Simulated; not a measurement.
The calculation used DFT PBE, scalar-relativistic, plane waves, PAW. All cells share a 420 eV cutoff and Γ-centred k meshes spaced at most about 0.3 Å⁻¹ (about 0.25 or finer for metals, 2π included). No spin polarisation.

These are static total energies at zero pressure.

Task: Order these relaxed structures of In3Bi2O3 by energy, lowest first, with the energy over the lowest of them.
A.

Space group P-6m2 (No. 187). a = 3.600 Å, b = 3.600 Å, c = 15.233 Å, α = 90.00°, β = 90.00°, γ = 120.00°
```
atom  site  symmetry       x       y       z
  In    2g       3m. 0.0000  0.0000  0.0951
  In    1d      -6m2  0.3333  0.6667  0.5000
  Bi    2i       3m. 0.6667  0.3333  0.7289
   O    2h       3m. 0.3333  0.6667  0.3539
   O    1b      -6m2  0.0000  0.0000  0.5000
```

B.

Space group P-4m2 (No. 115). a = 3.709 Å, b = 3.709 Å, c = 12.023 Å, α = 90.00°, β = 90.00°, γ = 90.00°
```
atom  site  symmetry       x       y       z
  In    2g      2mm. 0.5000  0.0000  0.9060
  In    1c      -4m2  0.5000  0.5000  0.5000
  Bi    2g      2mm. 0.5000  0.0000  0.2877
   O    1a      -4m2  0.0000  0.0000  0.0000
   O    1b      -4m2  0.5000  0.5000  0.0000
   O    1d      -4m2  0.0000  0.0000  0.5000
```

C.

Space group P-3m1 (No. 164). a = 3.414 Å, b = 3.414 Å, c = 16.557 Å, α = 90.00°, β = 90.00°, γ = 120.00°
| atom | site | symmetry | x | y | z |
| --- | --- | --- | --- | --- | --- |
| In | 2d | 3m. | 0.3333 | 0.6667 | 0.0889 |
| In | 1b | -3m. | 0.0000 | 0.0000 | 0.5000 |
| Bi | 2d | 3m. | 0.3333 | 0.6667 | 0.3402 |
| O | 2d | 3m. | 0.6667 | 0.3333 | 0.1377 |
| O | 1a | -3m. | 0.0000 | 0.0000 | 0.0000 |

Result: C (0 meV/atom), A (184 meV/atom), B (259 meV/atom). Counting O atoms around Bi and In (those within 1.25 times the shortest such distance or 1.15 times the sum of covalent radii; a plus sign parts nearer from farther groups; the shortest distance is added where it is long for a bond; a slash parts the counts of unlike sites): C has In 3+3/6+6 from 6.3 Å, Bi 3 from 3.9 Å; A has In 3 from 4.5 Å/5, Bi 3; B has In 4/4 from 2.6 Å, Bi 2+4 from 3.2 Å. All come from invented guesses.

No dispersion correction is applied, so the spacing and binding between layers, chains or molecules are poorly described (P-3m1), and this can change margins and order among such cells. These runs have no spin–orbit coupling, which can matter for Bi. In P-3m1, P-6m2, P-4m2 an odd number of electrons in the primitive cell allows no gap without spin; a larger cell or a magnetic state could open one. Cells relaxed within their symmetry can be saddle points. Some candidate types were left out of the draw beforehand, so a known form may be missing.
